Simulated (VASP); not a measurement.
# ZrO2 (Fm-3m) in VASP: settings compared, part 2 of 2

VASP 6.6.1.

## 4. Single point, LDA

INCAR

```
SYSTEM = ZrO2
PREC     = Accurate       ! precision mode
ENCUT    = 700            ! plane-wave cutoff, eV
EDIFF    = 1E-6           ! SCF threshold, eV
ISMEAR   = 0              ! smearing method
SIGMA    = 0.05           ! smearing width, eV
LREAL    = .FALSE.        ! projectors in reciprocal space
LASPH    = .TRUE.         ! aspherical terms in the spheres
NELM     = 100            ! most SCF steps
ALGO     = Normal         ! electronic algorithm
ISIF     = 2              ! what is computed and relaxed
LWAVE    = .FALSE.        ! write WAVECAR
LCHARG   = .FALSE.        ! write CHGCAR
GGA      = CA             ! functional
NBANDS   = 19             ! bands
```

KPOINTS

```
Automatic mesh
0
G
  6 6 6
  0 0 0
```

POSCAR

```
ZrO2
1.0
    0.0000000000      2.6000000000      2.6000000000
    2.6000000000      0.0000000000      2.6000000000
    2.6000000000      2.6000000000      0.0000000000
Zr O
1 2
Direct
    0.0000000000      0.0000000000      0.0000000000
    0.2500000000      0.2500000000      0.2500000000
    0.7500000000      0.7500000000      0.7500000000
```

Potentials or basis: VASP PAW LDA potentials, release 64 (Zr_sv, O).

Command:

```bash
$ cat potpaw_LDA.64/Zr_sv/POTCAR potpaw_LDA.64/O/POTCAR > POTCAR
$ mpirun -np 1 vasp_std > vasp.out
```

OUTCAR:

```text
SYSTEM = ZrO2
   PREC = Accurate
   ENCUT = 700
   EDIFF = 1E-6
   ISMEAR = 0
   LREAL = .FALSE.
   LASPH = .TRUE.
   NELM = 100
   ISIF = 2
   GGA = CA

 ion  position               nearest neighbor table
   1  0.000  0.000  0.000-   3 2.25   3 2.25   3 2.25   2 2.25   3 2.25   2 2.25   2 2.25   2 2.25

   2  0.250  0.250  0.250-   1 2.25   1 2.25   1 2.25   1 2.25
   3  0.750  0.750  0.750-   1 2.25   1 2.25   1 2.25   1 2.25

  LATTYP: Found a face centered cubic cell.
 ALAT       =     5.2000000000

[... 534 lines left out ...]

  FORCE on cell =-STRESS in cart. coord.  units (eV):
  Direction    XX          YY          ZZ          XY          YZ          ZX
  --------------------------------------------------------------------------------------
  -------------------------------------------------------------------------------------
  Total       -4.8037211     -4.8037211     -4.8037211      0.0000000     -0.0000000     -0.0000000
  in kB     -218.9466619   -218.9466619   -218.9466619      0.0000000     -0.0000000     -0.0000000
  external PRESSURE =    -218.9466619 kB  Pullay stress =       0.0000000 kB

 VOLUME and BASIS-vectors are now :
 -----------------------------------------------------------------------------
  energy-cutoff  :      700.00
  volume of cell :       35.15
      direct lattice vectors                 reciprocal lattice vectors
     0.000000000  2.600000000  2.600000000    -0.192307692  0.192307692  0.192307692
     2.600000000  0.000000000  2.600000000     0.192307692 -0.192307692  0.192307692
     2.600000000  2.600000000  0.000000000     0.192307692  0.192307692 -0.192307692

 POSITION                                       TOTAL-FORCE (eV/Angst)
 -----------------------------------------------------------------------------------
      0.00000      0.00000      0.00000         0.000000     -0.000000     -0.000000
      1.30000      1.30000      1.30000        -0.000000     -0.000000     -0.000000
      3.90000      3.90000      3.90000         0.000000      0.000000      0.000000
 -----------------------------------------------------------------------------------
    total drift:                                0.000000     -0.000000      0.000000

  FREE ENERGIE OF THE ION-ELECTRON SYSTEM (eV)
  ---------------------------------------------------
  free  energy   TOTEN  =       -31.1414445757 eV

  energy  without entropy=      -31.1414445757  energy(sigma->0) =      -31.14144458
```

Wall time 8.7 s (1 thread of Intel Xeon Platinum 8488C (Sapphire Rapids), shared host); peak memory 0.16 GiB.

What came out:

```
Free energy            : -31.1414 eV
Pressure               : -21.9 GPa
Band gap on the k mesh : 3.06 eV, indirect (least direct gap 3.43 eV)
```

Caveat: so large a pressure means that the cell lies far from this level's equilibrium, or that cutoff or potentials fall short. A k mesh can miss the band edges.

## 5. Single point, HSE06

POSCAR is that of step 4.

INCAR.step1

```
SYSTEM = ZrO2
PREC     = Accurate       ! precision mode
ENCUT    = 700            ! plane-wave cutoff, eV
EDIFF    = 1E-5           ! SCF threshold, eV
ISMEAR   = 0              ! smearing method
SIGMA    = 0.05           ! smearing width, eV
LREAL    = .FALSE.        ! projectors in reciprocal space
LASPH    = .TRUE.         ! aspherical terms in the spheres
NELM     = 100            ! most SCF steps
ALGO     = Normal         ! electronic algorithm
ISIF     = 2              ! what is computed and relaxed
LWAVE    = .TRUE.         ! write WAVECAR
LCHARG   = .FALSE.        ! write CHGCAR
NBANDS   = 19             ! bands
GGA      = PE             ! functional
```

INCAR.step2

```
SYSTEM = ZrO2
PREC     = Accurate       ! precision mode
ENCUT    = 700            ! plane-wave cutoff, eV
EDIFF    = 1E-6           ! SCF threshold, eV
ISMEAR   = 0              ! smearing method
SIGMA    = 0.05           ! smearing width, eV
LREAL    = .FALSE.        ! projectors in reciprocal space
LASPH    = .TRUE.         ! aspherical terms in the spheres
NELM     = 100            ! most SCF steps
ALGO     = Normal         ! electronic algorithm
ISIF     = 2              ! what is computed and relaxed
LWAVE    = .FALSE.        ! write WAVECAR
LCHARG   = .FALSE.        ! write CHGCAR
GGA      = PE             ! functional
LHFCALC  = .TRUE.         ! exact exchange
HFSCREEN = 0.2            ! screening, 1/A
PRECFOCK = Fast         
NBANDS   = 19             ! bands
ISTART   = 1
```

KPOINTS is that of step 4.

Potentials or basis: VASP PAW PBE potentials, release 64 (Zr_sv, O).

Command:

```bash
$ cat potpaw_PBE.64/Zr_sv/POTCAR potpaw_PBE.64/O/POTCAR > POTCAR
$ cp INCAR.step1 INCAR
$ mpirun -np 1 vasp_std > vasp.out
$ cp INCAR.step2 INCAR
$ mpirun -np 1 vasp_std > vasp.out
```

Wall time 27 min (1 thread of Intel Xeon Platinum 8488C (Sapphire Rapids), shared host); peak memory 0.3 GiB.

It converged, with:

* Free energy: -34.5249 eV
* Pressure: -17.0 GPa
* Band gap on the k mesh: 4.78 eV, indirect (least direct gap 5.13 eV)

Levels at points of the mesh, in eV from the valence-band top:
| k point | band 8 | band 9 | band 10 | band 11 | band 12 | band 13 | band 14 | band 15 | band 16 | band 17 |
| --- | --- | --- | --- | --- | --- | --- | --- | --- | --- | --- |
| (0.00, 0.00, 0.00) | -5.28 | -5.28 | -0.57 | -0.57 | -0.57 | 4.78 | 4.78 | 7.62 | 10.52 | 10.52 |
| (0.50, 0.00, 0.00) | -4.21 | -2.66 | -2.62 | -1.76 | -1.76 | 5.39 | 5.39 | 7.18 | 9.64 | 9.64 |
| (0.50, 0.50, 0.00) | -3.34 | -3.34 | -1.51 | -1.51 | 0.00 | 5.13 | 6.16 | 6.91 | 8.44 | 8.44 |

Caveat: so large a pressure means that the cell lies far from this level's equilibrium, or that cutoff or potentials fall short; the potentials were made for another functional, which shifts forces and pressure. A k mesh can miss the band edges.

## 6. Summary

| level | potentials or basis | grid for exact exchange (PRECFOCK) | screening parameter | gap on the mesh (eV) | pressure (GPa) |
| --- | --- | --- | --- | --- | --- |
| PBE | VASP PAW PBE potentials, release 64 (Zr_sv, O) | - | - | 3.18 | -10.4 |
| PBEsol | VASP PAW PBE potentials, release 64 (Zr_sv, O) | - | - | 3.11 | -16.9 |
| LDA | VASP PAW LDA potentials, release 64 (Zr_sv, O) | - | - | 3.06 | -21.9 |
| HSE06 | VASP PAW PBE potentials, release 64 (Zr_sv, O) | Fast | 0.2 1/A | 4.78 | -17.0 |

Alike in all rows: task single point; no spin polarisation; cell as given; k mesh 6 × 6 × 6; cutoff (eV) 700; smearing gaussian 0.05 eV.

Caveats: so large a pressure means that the cell lies far from this level's equilibrium, or that cutoff or potentials fall short (some runs); the potentials were made for another functional, which shifts forces and pressure (some runs).

Total energies depend on the potentials used, so only differences within one code and one set of settings carry meaning.
